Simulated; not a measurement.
**C monolayer under uniaxial strain along the armchair direction, normal to a, with the width clamped**

Wanted: the shifts of the zone-centre modes of C monolayer with strain.

Method: DFT PBEsol, scalar-relativistic, plane waves, PAW; PAW set soft_1.

**1. The structure**

The cell holds 2 atoms: 2 C. Its edges and angles: a = 2.460 Å, b = 2.460 Å, c = 23.800 Å, α = 90.0°, β = 90.0°, γ = 120.0°. Vacuum lies along c. The height across the vacuum is the one that the program set for its solve, not the one typed.

**2. Bringing the structure to rest**

Harmonic phonons are second derivatives at a point where the forces vanish, and they are wanted at zero stress, so atoms and cell are relaxed first. The program lengthens the typed cell of 20.0 Å along the normal to 23.8 Å, as its cut-off of the electrostatics needs, and moves no atom.

The input, input.yaml:

```yaml
crystal:
  lattice:
    - [2.46, 0.0, 0.0]
    - [-1.23, 2.13042, 0.0]
    - [0.0, 0.0, 20.0]
  atoms:
    - { symbol: C, position: [0.333333, 0.666667, 0.5] }
    - { symbol: C, position: [0.666667, 0.333333, 0.5] }
  periodic: [true, true, false]
kpoints:
  mp_grid: { grid: [21, 21, 1] }
hamiltonian:
  xc: pbesol
  pseudopotentials: { kind: paw, paw: { folder: soft_1 }, xc_functional: pbe }
scf:
  occupations: { method: gaussian, width: 0.1 }
output:
  forces: true
  stress: true
  eigenvalues: true
  write_density: true
  write_potential: true
  elf: true
  volumetric_format: npy
relax:
  adjacent_minimum: "off"
  f_tol: 0.005
  max_steps: 80
  cell: { stress_2d_tol: 0.02 }
```

Run with:

```bash
$ dft run input.yaml --threads 4 --pin off --max-ram 16384MiB --backend cpu --events-out ev --progress --plain --runs-dir out
```

Numbers of over 12 decimals in the logs are rounded to 6 here.

The program printed:

```text
Warning: crystal.periodic: the lattice vector that does not repeat stood 0.000° off the slab's normal, 20.000 Å along it as the deck builds it. The run solves the slab on a vector along the normal, 23.800 Å long, with every atom where it was (on the deck's vector they left 20.00 Å outside them, and the widest stretch free of ions among them is 0.00 Å). A fractional position that the run reports is one of the run's ce [...]
Warning: the atoms were moved onto the symmetric positions of the space group found under crystal.symmetry.tolerance 1.0e-5 (fractional; no operation is sought that the atoms, as they stand in a round, miss by more than twice it, and no atom is moved by as much as it), and the run uses the moved positions. Before a round's move an operation carried an atom to 2.46e-6 Å from where it should land, the largest such dist [...]
crystal.periodic: the lattice vector that does not repeat stood 0.000° off the slab's normal, 20.000 Å along it as the deck builds it. The run solves the slab on a vector along the normal, 23.800 Å long, with every atom where it was (on the deck's vector they left 20.00 Å outside them, and the widest stretch free of ions among them is 0.00 Å). A fractional position that the run reports is one of the run's cell, which [...]
Engine: dft, aarch64-unknown-linux-gnu
Pseudopotentials: kind: paw
Pseudopotential: C, paw, valence charge 4, recommended cutoff 420 eV (normal), soft_1/C.paw
Functional definition: PBEsol
  exchange = pbesol_x
  correlation = pbesol_c
Crystal: 2 atoms, lattice volume = 124.732 Å³
Basis set: ecut = 420 eV, 2353 PW (Γ), exchange–correlation on 36×36×320 points (8 copies of the dense FFT grid, shifted against one another)
Bands: 8, of which v1, the nominal top of the filled ones, is band 4 counted from 1 (3 counted from 0)
Symmetry: 24 space group operations
Space group: P6/mmm (ITA 191), of the structure as read, at distance tolerance 5.0e-5 Å
k-points: 48 of 441
Non-local potential: C, projectors of the file, l = 0: 2, l = 1: 2, l = 2: 1
PAW form: soft (Blöchl's): semilocal exchange-correlation on the pseudo side does not see the compensation charge
PAW frozen core: C, regenerated for the run's functional, and the local potential with it (the file was generated under x = pbe(κ = 0.804, μ = 0.219515), c = pbe(β = 0.066725))
PAW one-centre angular grid: C, 110 points (default); XC on 64 Gauss nodes
Initial density: superposition of atomic densities (neutral atoms: chi_scale 0, normalization atom)
Initial wavefunctions: pseudopotential atomic-orbital guess
Functional: x = pbesol(κ = 0.804, μ = 0.123457), c = pbesol(β = 0.046)
SCF iter   1: F=—  HF=-494.531174 eV  |F-HF|=—  |Δ(HF+E_count)|=         —  Δρ=4.79e-2  dr2=2.59e0  ethr=3.10e-3  ⟨swp⟩=8.8  Hψ=4137  notcnv=0
preconditioner: auto → LDOS  [metal: Δε(μ)=0.000 eV  Ē_g=18.642 eV  σ=0.100 eV  W_gap=0.00  n_scr=12 (ndim 8)  ℏωp=9.4 eV  f_vac=0.800  D(μ)=0.10/eV (n_scr^D=2)  β→1.0]
SCF iter   2: F=—  HF=-493.557545 eV  |F-HF|=—  |Δ(HF+E_count)|=   9.74e-1  Δρ=1.70e-2  dr2=3.91e-1  ethr=3.10e-3  ⟨swp⟩=4.2  Hψ=1583  notcnv=0
SCF iter   3: F=—  HF=-493.378487 eV  |F-HF|=—  |Δ(HF+E_count)|=   1.79e-1  Δρ=9.10e-4  dr2=1.00e-3  ethr=3.10e-3  ⟨swp⟩=3.4  Hψ=1275  notcnv=0
SCF iter   4: F=—  HF=-493.377543 eV  |F-HF|=—  |Δ(HF+E_count)|=   9.45e-4  Δρ=7.60e-5  dr2=3.48e-6  ethr=1.25e-5  ⟨swp⟩=3.5  Hψ=993  notcnv=0
SCF iter   5: F=—  HF=-493.377554 eV  |F-HF|=—  |Δ(HF+E_count)|=   1.15e-5  Δρ=9.98e-6  dr2=1.15e-7  ethr=1.25e-9  ⟨swp⟩=20.8  Hψ=5294  notcnv=0
iter 6 did not close the SCF: its close was put off until two iterations running show no level that it waits for move by more than its bar (scf_convergence_deferred on its scf_iter line)
SCF iter   6: F=-493.377554 eV  HF=-493.377554 eV  |F-HF|=2.17e-9  |Δ(HF+E_count)|=   3.02e-7  Δρ=6.14e-7  dr2=2.65e-10  ethr=1.25e-9  ⟨swp⟩=14.3  Hψ=3369  notcnv=0
SCF iter   7: F=-493.377554 eV  HF=-493.377554 eV  |F-HF|=2.15e-11  |Δ(HF+E_count)|=   2.20e-9  Δρ=9.11e-8  dr2=1.58e-11  ethr=3.31e-12  ⟨swp⟩=7.2  Hψ=2398  notcnv=0
SCF 1 converged in 7 iterations: F = -493.377554 eV  dr2 = 1.58e-11
  greatest PAW one-centre occupation: 0.672 electrons in one spin orbital (limit 2), on the C atom at site 1 (counted from 0), in its partial waves of l = 0
relax step   1: F+E_penalty+E_count = -493.37755435 eV  Δ(F+E_penalty+E_count) = +0.000e0 eV  max|allowed force component| = 5.736e-16 eV/Å  Δτ_max = 0.0000 Å  P = -0.231 N/m  Ω = 124.732 Å³  fix = [c, alpha, beta]  reactions: c -0.000 N/m  (7 SCF iters, dr2 threshold 1.00e-7 eV, accepted)
Crystal: 2 atoms, lattice volume = 124.647 Å³
Initial density: handed on by an earlier stage of this run
Initial wavefunctions: those handed on with the density
iter 1 solved again at ethr=1.19e-7 eV; its pass at ethr=3.10e-3 eV (dr2=9.55e-6 eV) is discarded
SCF iter   1: F=—  HF=-493.377614 eV  |F-HF|=—  |Δ(HF+E_count)|=         —  Δρ=8.27e-5  dr2=9.59e-6  ethr=1.19e-7  ⟨swp⟩=2.5  Hψ=2788  notcnv=0
preconditioner: auto → LDOS  [metal: Δε(μ)=0.000 eV  Ē_g=16.321 eV  σ=0.100 eV  W_gap=0.00  n_scr=12 (ndim 8)  ℏωp=9.4 eV  f_vac=0.822  D(μ)=0.10/eV (n_scr^D=2)  β→1.0]
SCF iter   2: F=—  HF=-493.377615 eV  |F-HF|=—  |Δ(HF+E_count)|=   1.49e-6  Δρ=3.41e-5  dr2=1.59e-6  ethr=1.19e-7  ⟨swp⟩=2.3  Hψ=595  notcnv=0
iter 3 did not close the SCF: its close was put off until two iterations running show no level that it waits for move by more than its bar (scf_convergence_deferred on its scf_iter line)
SCF iter   3: F=-493.377615 eV  HF=-493.377615 eV  |F-HF|=1.34e-8  |Δ(HF+E_count)|=   5.11e-7  Δρ=1.24e-6  dr2=1.56e-9  ethr=1.67e-9  ⟨swp⟩=13.8  Hψ=4135  notcnv=0
iter 4 did not close the SCF: its close was put off until two iterations running show no level that it waits for move by more than its bar (scf_convergence_deferred on its scf_iter line)
SCF iter   4: F=-493.377615 eV  HF=-493.377615 eV  |F-HF|=5.14e-11  |Δ(HF+E_count)|=   1.37e-8  Δρ=6.82e-8  dr2=1.92e-12  ethr=1.95e-11  ⟨swp⟩=8.4  Hψ=2750  notcnv=0
SCF iter   5: F=-493.377615 eV  HF=-493.377615 eV  |F-HF|=1.36e-12  |Δ(HF+E_count)|=  4.84e-11  Δρ=3.19e-9  dr2=1.34e-14  ethr=1.00e-12  ⟨swp⟩=6.0  Hψ=2013  notcnv=0
SCF 2 converged in 5 iterations: F = -493.377615 eV  dr2 = 1.34e-14
  greatest PAW one-centre occupation: 0.673 electrons in one spin orbital (limit 2), on the C atom at site 1 (counted from 0), in its partial waves of l = 0
relax step   2: F+E_penalty+E_count = -493.37761464 eV  Δ(F+E_penalty+E_count) = -6.030e-5 eV  max|allowed force component| = 2.961e-16 eV/Å  Δτ_max = 0.0000 Å  P = -0.086 N/m  Ω = 124.647 Å³  energy of the carried Pulay correction = +2.486e-5 eV  fix = [c, alpha, beta]  reactions: c -0.000 N/m  (5 SCF iters, dr2 threshold 1.34e-7 eV, accepted)
Crystal: 2 atoms, lattice volume = 124.596 Å³
iter 1 solved again at ethr=4.23e-8 eV; its pass at ethr=3.10e-3 eV (dr2=3.38e-6 eV) is discarded
SCF iter   1: F=—  HF=-493.377631 eV  |F-HF|=—  |Δ(HF+E_count)|=         —  Δρ=4.93e-5  dr2=3.41e-6  ethr=4.23e-8  ⟨swp⟩=2.5  Hψ=2804  notcnv=0
preconditioner: auto → LDOS  [metal: Δε(μ)=0.000 eV  Ē_g=16.322 eV  σ=0.100 eV  W_gap=0.00  n_scr=12 (ndim 8)  ℏωp=9.4 eV  f_vac=0.822  D(μ)=0.10/eV (n_scr^D=2)  β→1.0]
SCF iter   2: F=—  HF=-493.377635 eV  |F-HF|=—  |Δ(HF+E_count)|=   3.90e-6  Δρ=2.03e-5  dr2=5.65e-7  ethr=4.23e-8  ⟨swp⟩=2.3  Hψ=592  notcnv=0
iter 3 did not close the SCF: its close was put off until two iterations running show no level that it waits for move by more than its bar (scf_convergence_deferred on its scf_iter line)
SCF iter   3: F=-493.377635 eV  HF=-493.377635 eV  |F-HF|=6.98e-9  |Δ(HF+E_count)|=   1.48e-7  Δρ=7.45e-7  dr2=5.56e-10  ethr=2.33e-10  ⟨swp⟩=12.5  Hψ=3904  notcnv=0
iter 4 did not close the SCF: its close was put off until two iterations running show no level that it waits for move by more than its bar (scf_convergence_deferred on its scf_iter line)
SCF iter   4: F=-493.377635 eV  HF=-493.377635 eV  |F-HF|=2.38e-11  |Δ(HF+E_count)|=   7.08e-9  Δρ=4.05e-8  dr2=7.14e-13  ethr=6.95e-12  ⟨swp⟩=7.9  Hψ=2740  notcnv=0
iter 5 did not close the SCF: its close was put off until two iterations running show no level that it waits for move by more than its bar (scf_convergence_deferred on its scf_iter line)
SCF iter   5: F=-493.377635 eV  HF=-493.377635 eV  |F-HF|=1.36e-12  |Δ(HF+E_count)|=  2.29e-11  Δρ=2.00e-9  dr2=5.41e-15  ethr=1.00e-12  ⟨swp⟩=5.9  Hψ=1985  notcnv=0
SCF iter   6: F=-493.377635 eV  HF=-493.377635 eV  |F-HF|=1.02e-12  |Δ(HF+E_count)|=    0.00e0  Δρ=1.95e-10  dr2=4.36e-17  ethr=1.00e-12  ⟨swp⟩=4.0  Hψ=1490  notcnv=0
SCF 3 converged in 6 iterations: F = -493.377635 eV  dr2 = 4.36e-17
relax step   3: F+E_penalty+E_count = -493.37763514 eV  Δ(F+E_penalty+E_count) = -2.050e-5 eV  max|allowed force component| = 5.366e-16 eV/Å  Δτ_max = 0.0000 Å  P = +0.000 N/m  Ω = 124.596 Å³  energy of the carried Pulay correction = +3.964e-5 eV  fix = [c, alpha, beta]  reactions: c +0.000 N/m  (6 SCF iters, accepted)
Initial wavefunctions: pseudopotential atomic-orbital guess (no wavefunctions were taken with the density)
iter 1 solved again at ethr=2.71e-7 eV; its pass at ethr=3.10e-3 eV (dr2=2.17e-5 eV) is discarded
SCF iter   1: F=—  HF=-493.377583 eV  |F-HF|=—  |Δ(HF+E_count)|=         —  Δρ=2.12e-6  dr2=6.45e-10  ethr=2.71e-7  ⟨swp⟩=5.2  Hψ=5309  notcnv=0
eigensolver tolerance schedule: the retry pair's looser diagonalisation over-reported the residual by 33673.56 of it (diagonalisation noise at an unbounded share of the residual, at the tolerance the schedule requests for it); recorded, not acted on — ethr = c·dr2/N_el stays at c = 1.0e-1
preconditioner: auto → LDOS  [metal: Δε(μ)=0.000 eV  Ē_g=16.319 eV  σ=0.100 eV  W_gap=0.00  n_scr=12 (ndim 8)  ℏωp=9.4 eV  f_vac=0.822  D(μ)=0.10/eV (n_scr^D=2)  β→1.0]
SCF iter   2: F=—  HF=-493.377587 eV  |F-HF|=—  |Δ(HF+E_count)|=   4.18e-6  Δρ=2.68e-7  dr2=2.88e-11  ethr=8.06e-12  ⟨swp⟩=5.0  Hψ=1025  notcnv=0
SCF iter   3: F=-493.377587 eV  HF=-493.377587 eV  |F-HF|=1.48e-11  |Δ(HF+E_count)|=  4.49e-12  Δρ=3.39e-8  dr2=1.04e-12  ethr=1.00e-12  ⟨swp⟩=13.5  Hψ=3033  notcnv=0
SCF 4 converged in 3 iterations: F = -493.377587 eV  dr2 = 1.04e-12
relax step   4: F+E_penalty+E_count = -493.37758700 eV  Δ(F+E_penalty+E_count) = +4.814e-5 eV  max|allowed force component| = 4.996e-16 eV/Å  Δτ_max = 0.0000 Å  P = -0.001 N/m  Ω = 124.596 Å³  fix = [c, alpha, beta]  reactions: c -0.000 N/m  stress off target by 1.39e-3 N/m on what of the cell is left free  SCF on the basis re-selected at this cell (its energy is not comparable with the rows above)  (3 SCF iters)
basis re-selected at this cell: Δ(F+E_penalty+E_count) = +4.814e-5 eV, ΔP = -0.002 N/m vs the last step (what re-selecting the basis moved, of the pressure what is left beyond the Pulay correction that the steps carried, after the strain that the cell walked since its last selection, with what the two solves' SCF thresholds leave and, on support functions, any second-order correction that the steps lacked; it is no m [...]
WARN: The output density's exchange-correlation potential varies sharply where the density is thin. Do not read a vacuum level from v_tot or v_xc, or from such a field of the output density. On a cell that repeats whose density bears no net charge and no dipole along the vacuum's axis use v_es (v_loc + v_h of the components); under efield.dipole_correction with no amplitude use v_es + v_field, which holds any externa [...]
SCF converged after 3 iterations
Free energy (F): -493.377587 eV
Harris-Foulkes:  -493.377587 eV  (|F-HF|=1.48e-11)
Internal energy: -493.377075 eV  (E = F + TS)
E sigma→0 (E₀):  -493.377331 eV
Entropy (-TS):   -0.000512 eV (-0.256 meV/atom)
Fermi energy:    -4.306091 eV
--- Per-component energies (eV) ---
  E_band       = -107.751596
  E_kinetic    = 176.929998
  E_local      = -6165.491457  (includes V_loc(G=0)·N_el)
  E_nonlocal   = 47.101535
  E_hartree    = 2982.360456
  E_xc         = -93.096548
  E_vxc        = -115.067861  (∫ρ·V_xc dr)
  E_paw        = -192.445649  (= ΣΔE_a)
  E_vpaw       = -15.944788  (= ΣTr[D̂ρ^β])
  E_aug_tail   = 0.000030  (compensation charges beyond the density's cutoff)
  E_ewald      = 2751.222359
  E_core_change = 0.042201  (= ΣΔE_core)
  E_smearing   = -0.000512  (= −TS)
  E_closure    = 0.000000  (closes the sum)
  Σ components = -493.377587   (vs F -493.377587, Δ=0.00e0)
--- Forces (eV/Å), atoms counted from 1 ---
  atom   1  C      0.00000000    -0.00000000    -0.00000000
  atom   2  C      0.00000000     0.00000000     0.00000000
  max |Σ_I F_I| component: 1.48e-16 eV/Å
--- 2D stress c σ (N/m, compression-positive) ---
       -0.001395      -0.000000       0.000000
       -0.000000      -0.001395       0.000000
        0.000000       0.000000       0.000000
  P = ½ c Tr σ = -0.0014 N/m
--- Band table (eV; the first three rows and the last of 48) ---
  k-point 0: bands = ["-23.8651", "-12.0185", "-7.3067", "-7.3067", "-0.9280 (-0.9283°)", "-0.1532 (-0.1727°)", "0.4939", "0.7694"]
  k-point 1: bands = ["-23.8112", "-11.9537", "-7.5276", "-7.4249", "-0.8550 (-0.8553°)", "-0.0789 (-0.0983°)", "0.5687", "0.8439"]
  k-point 2: bands = ["-23.6499", "-11.7598", "-8.1479", "-7.7482", "-0.6361 (-0.6364°)", "0.1438 (0.1248°)", "0.7930", "1.0674"]
  k-point 47: bands = ["-16.8730", "-16.8730", "-14.9821", "-4.3061", "-4.3061", "6.2139", "8.6802", "8.6802"]
  ° read free of the cell's end (the report's vacuum.weakly_bound_levels)
--- Relaxed structure (3 steps of the walk, 3 accepted, 1 SCFs on fresh bases) ---
  F+E_penalty+E_count = -493.37758700 eV   max|allowed force component| = 4.996e-16 eV/Å   (the final SCF, on the basis selected at the relaxed cell)
  cell:  # Å, volume = 124.5962 Å³
    - [2.458661, 0.0, 0.0]
    - [-1.229330, 2.129262, 0.0]
    - [0.0, 0.0, 23.8]
  atoms:
    - { symbol: C, position: [0.333333, 0.666667, 0.420168] }
    - { symbol: C, position: [0.666667, 0.333333, 0.420168] }
```

The job ended after 5.5 s (4 threads of Arm Neoverse V1, shared host; peak memory 0.41 GiB).

Little changed from the start: no atom moved by 0.005 Å and no cell edge by 0.1 %.

This step gave:

```yaml
gap_on_the_k_mesh: 0 eV
area_per_atom: 2.618 Å²
```

Electrostatic potential energy in the ab plane at fractional z = 0.420, with atoms of C within 0.2 Å of it. With pseudopotentials it is smooth inside the atoms' cores, unlike the true potential.

Ten even steps from '0' (-74 eV) to '9' (-5 eV):
```
9998755578999
9986422468999
9863101368999
8741001478888
7520002577667
6521125654345
6543456521125
7766775200025
8888874100147
9999863101368
9999864224689
9999875557899
9999876678999
```
Columns run along a (2.5 Å; values clipped at the 3rd and 97th percentile), rows up along b (2.5 Å). Atoms in or near the plane, at fractional coordinates: C at (0.33, 0.67), C at (0.67, 0.33).

Valence density in the ab plane at fractional z = 0.420, with atoms of C within 0.2 Å of it. It is the smooth field of the valence electrons, not physical close to the nuclei.

Values in e/Å³, 13 rows by 13 columns:
```
0.2 0.3 0.4 0.8 1.3 1.8 2.1 1.8 1.3 0.8 0.4 0.3 0.2
0.3 0.4 0.7 1.2 1.7 2.1 2.1 1.7 1.2 0.7 0.4 0.3 0.3
0.5 0.8 1.2 1.6 1.8 1.8 1.8 1.6 1.2 0.8 0.5 0.4 0.4
1.0 1.3 1.7 1.8 1.6 1.6 1.8 1.7 1.3 1.0 0.8 0.7 0.8
1.5 1.8 2.1 1.8 1.6 1.8 2.1 1.8 1.5 1.3 1.2 1.2 1.3
2.0 2.1 2.1 1.8 1.8 2.1 2.1 2.0 1.8 1.7 1.6 1.7 1.8
2.0 1.8 1.7 1.6 1.7 1.8 2.0 2.1 2.1 1.8 1.8 2.1 2.1
1.5 1.3 1.2 1.2 1.3 1.5 1.8 2.1 1.8 1.6 1.8 2.1 1.8
1.0 0.8 0.7 0.8 1.0 1.3 1.7 1.8 1.6 1.6 1.8 1.7 1.3
0.5 0.4 0.4 0.5 0.8 1.2 1.6 1.8 1.8 1.8 1.6 1.2 0.8
0.3 0.3 0.3 0.4 0.7 1.2 1.7 2.1 2.1 1.7 1.2 0.7 0.4
0.2 0.2 0.3 0.4 0.8 1.3 1.8 2.1 1.8 1.3 0.8 0.4 0.3
0.2 0.2 0.3 0.5 1.0 1.5 2.0 2.0 1.5 1.0 0.5 0.3 0.2
```
Columns run along a (2.5 Å), rows up along b (2.5 Å). Atoms in or near the plane, at fractional coordinates: C at (0.33, 0.67), C at (0.67, 0.33).

ELF in the ab plane at fractional z = 0.420, with atoms of C within 0.2 Å of it. It is the smooth field of the valence electrons, not physical close to the nuclei.

Ten even steps from '_' (0.00) to '@' (0.93):
```
__..--**%%@@@@@@%%**--..__
..--++************++--....
==****==::..::==****==----
##%%**::____::**%%##**++**
@@@@**..__..**@@@@%%****%%
@@@@**::::**@@@@@@**==**@@
@@@@**==**@@@@@@**::::**@@
@@%%****%%@@@@**..__..**@@
##**++**##%%**::____::**%%
==----==****==::..::==****
......--++************++--
____..--**%%@@@@@@%%**--..
____..==##@@@@@@@@##==..__
```
Columns run along a (2.5 Å), rows up along b (2.5 Å). Atoms in or near the plane, at fractional coordinates: C at (0.33, 0.67), C at (0.67, 0.33).

(Continued in part 2 of 3.)

[Logs are printed without paths, hosts, clocks, repeated set-up lines and the standing remarks that a program may print on its own settings, such as how far it seeks lower states.]

[Hosts, paths, dates, database ids (printed as entryN), source tags and the programs' standing remarks are cut or masked in the printed files.]
